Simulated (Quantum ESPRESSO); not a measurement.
Crystal: TiAs.

```
Ti As
1.0
     0.00000    2.88157    2.88157
     2.88157    0.00000    2.88157
     2.88157    2.88157    0.00000
Ti As
1 1
Direct
  0.00000 0.00000 0.00000
  0.75000 0.75000 0.75000
```

The cell was built by a generator and needn't be a form met in nature.

Base run:

```yaml
Program: Quantum ESPRESSO 7.5
Functional: PBE
Potentials_or_basis: SSSP 1.3 efficiency PBE
Cutoff: 748 eV
Density_cutoff: 5987 eV
k_mesh: 8 × 8 × 8
Occupations: fermi-dirac, width 0.05 eV
Spin: no spin polarisation
Hubbard_terms: Ti d U = 6 eV
```

Its results: band gap on the k mesh none (metal or under the smearing width); pressure 4.7 GPa.

The run is repeated on the same cell with these changes: hubbard terms from Ti d U = 6 eV to Ti d U = 2 eV. What comes out?

Band gap on the k mesh none (metal or under the smearing width); pressure 1.5 GPa.

Caveats: U without spin polarisation on a metal has little footing; the U is typed as a test and isn't derived for this compound.

Not every run made on this cell is shown here.

Time and hardware: two timed runs behind this (PBE+U single point; inputs of 2 atoms) took 34 s of wall time each, on one thread of Arm Neoverse V1. Launch command of the longer: `OMP_NUM_THREADS=1 pw.x -in pw.in > pw.out`. The hosts were shared, so the times are rough.
